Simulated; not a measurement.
Computed with DFT PBE, scalar-relativistic, plane waves, PAW. Each cell gets a short relaxation within its symmetry: 420 eV, a coarse mesh through Γ, smearing of 0.2 eV, at most 16 steps to 0.08 eV/Å and 0.8 GPa. No spin polarisation. Energies are free energies per atom, good to about 0.1 eV/atom between metallic cells, end volumes are rough, and groups of ends are read at 0.1 Å.

Two unrelaxed guesses for SrZr₅O:

A.

```xyz
7
Lattice="4.6000 0.0000 0.0000 0.0000 4.6000 0.0000 0.0000 0.0000 6.8000" Properties=species:S:1:pos:R:3 pbc="T T T"
Sr    0.0000    0.0000    0.0000
Zr    2.3000    0.0000    4.7260
Zr    2.3000    0.0000    2.0740
Zr    0.0000    2.3000    4.7260
Zr    0.0000    2.3000    2.0740
Zr    2.3000    2.3000    0.0000
O     0.0000    0.0000    3.4000
```

B.

```xyz
7
Lattice="3.5620 -4.1459 0.0000 3.5620 4.1459 0.0000 0.0000 0.0000 5.0601" Properties=species:S:1:pos:R:3 pbc="T T T"
Sr    3.5620    0.0000    0.0000
Zr    3.5620    2.2047    3.7024
Zr    3.5620   -2.2047    3.7024
Zr    3.5620    2.2047    1.3577
Zr    3.5620   -2.2047    1.3577
Zr    3.5620    0.0000    2.5301
O     0.0000    0.0000    0.0000
```

**Question.** Does the order of the two change on relaxation?

**Answer.** As given, A is lower by 1.18 eV/atom. Relaxed, B is lower by 0.64 eV/atom, so the order turns round. A goes from P4/mmm at 20.6 Å³/atom to P4/mmm at 21.8 Å³/atom and gains 0.19 eV/atom. B goes from Cmmm at 21.4 Å³/atom to Cmmm at 21.9 Å³/atom and gains 2.01 eV/atom. The closest pair in A goes from Zr–Zr at 2.65 Å to Zr–O at 2.60 Å. The closest pair in B goes from Zr–Zr at 2.34 Å to Zr–O at 2.26 Å. At the end: counting Sr or Zr atoms around O (for each partner element, those within 1.25 times its shortest distance or 1.15 times the sum of covalent radii, where it is the nearest in units of that sum or under 1.3), A has O 8 and B has O 6.

Cost: of two of the runs behind this (PBE cell relaxation; inputs of 7 atoms), the shorter needed 97 s of wall time and the longer 2.3 min, on one thread of Intel Xeon at 2.5 GHz (Skylake/Cascade Lake). Launch command: `dft run input.yaml --threads 1 --pin off --max-ram 2560MiB --backend cpu --events-out ev --progress --plain --runs-dir out`. The hosts were shared, so the times are rough. The program was a development build.
